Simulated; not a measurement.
Polymorphs of AlV2N3

Level of theory: DFT PBE, scalar-relativistic, plane waves, PAW. Settings: cutoff 420 eV, Γ-centred meshes spaced at most about 0.3 Å⁻¹, and about 0.25 Å⁻¹ or finer for metals (2π included), Gaussian smearing. No spin polarisation.

Formation energies are uncorrected and refer to the elements' standard structures at the same level (N₂ as a molecule).

Temperature and zero-point effects are left out. Larger cells and other orderings weren't all tried, so the list isn't exhaustive.

Invented guesses were relaxed alike, and ends that match in structure were merged. ΔE counts from the first row. Coordination counts N atoms around Al and V (those within 1.25 times the shortest such distance or 1.15 times the sum of covalent radii; a plus sign parts nearer from farther groups). The ends were matched against large subsets of the Crystallography Open Database and the Materials Project, so a missing match doesn't prove that a structure is unreported.

```json
{"#": "1", "reached from": "Al and V ordered on wurtzite sites, changed on relaxing", "type and space group": "P6_3/mmc (No. 194)", "atoms": "12", "Å³/atom": "10.2", "coordination": "Al 5, V 4+1", "ΔE (meV/atom)": "0", "gap on mesh (eV)": "0.00", "in databases": "no match"}
{"#": "2", "reached from": "Al and V ordered on tungsten carbide sites", "type and space group": "P-6m2 (No. 187)", "atoms": "6", "Å³/atom": "8.7", "coordination": "Al 6, V 6", "ΔE (meV/atom)": "101", "gap on mesh (eV)": "0.00", "in databases": "no match"}
{"#": "3", "reached from": "Al and V ordered on tungsten carbide sites", "type and space group": "P-62m (No. 189)", "atoms": "6", "Å³/atom": "8.8", "coordination": "Al 6, V 6", "ΔE (meV/atom)": "227", "gap on mesh (eV)": "0.00", "in databases": "no match"}
```

The lowest: Space group P6_3/mmc (No. 194), hexagonal, a = 3.321 Å, c = 12.794 Å. Around Al lie 3 N at 1.92 Å, 2 N at 2.08 Å and 6 V at 2.98 Å; V has 4 N at 1.93–2.03 Å, 1 N at 2.29 Å, 3 V at 2.65 Å and 3 Al at 2.98 Å; around N on a site of symmetry 3m lie 4 V at 1.93–2.03 Å and 1 Al at 2.08 Å; N on a site of symmetry -6m2 has 3 Al at 1.92 Å and 2 V at 2.29 Å. Its energy over the elements is −1.04 eV/atom. A negative formation energy is needed for stability but isn't enough: competing phases decide. An observed structure of this formula, if there is one, may be missing.

```
CELL_PARAMETERS angstrom
3.32068 0.00000 0.00000
-1.66034 2.87579 0.00000
0.00000 0.00000 12.79447
ATOMIC_POSITIONS crystal
Al 0.33333 0.66667 0.25000
Al 0.66667 0.33333 0.75000
V 0.33333 0.66667 0.92868
V 0.33333 0.66667 0.57132
V 0.66667 0.33333 0.07132
V 0.66667 0.33333 0.42868
N 0.33333 0.66667 0.08709
N 0.33333 0.66667 0.41291
N 0.33333 0.66667 0.75000
N 0.66667 0.33333 0.25000
N 0.66667 0.33333 0.58709
N 0.66667 0.33333 0.91291
```

The second: Space group P-6m2 (No. 187), hexagonal, a = 2.775 Å, c = 7.839 Å. Around Al lie 6 N at 2.05 Å and 2 V at 2.61 Å; V has 6 N at 2.07–2.08 Å, 1 Al at 2.61 Å and 7 V at 2.62–2.77 Å; around N on a site of symmetry -6m2 lie 6 V at 2.07 Å; around N on a site of symmetry 3m lie 3 Al at 2.05 Å and 3 V at 2.08 Å. Counting N atoms around Al and V, the first has Al 5, V 4+1 and the second has Al 6, V 6. Shaken at random and relaxed again, row 3 came back. Cells without such a test can be saddle points.

```
Al V N
1.0
     2.77453    0.00000    0.00000
    -1.38727    2.40281    0.00000
     0.00000    0.00000    7.83889
Al V N
1 2 3
Direct
  0.66667 0.33333 0.50000
  0.66667 0.33333 0.83262
  0.66667 0.33333 0.16738
  0.33333 0.66667 0.00000
  0.33333 0.66667 0.33630
  0.33333 0.66667 0.66370
```

Some types were kept out of the candidates beforehand, so the set may lack a known form.
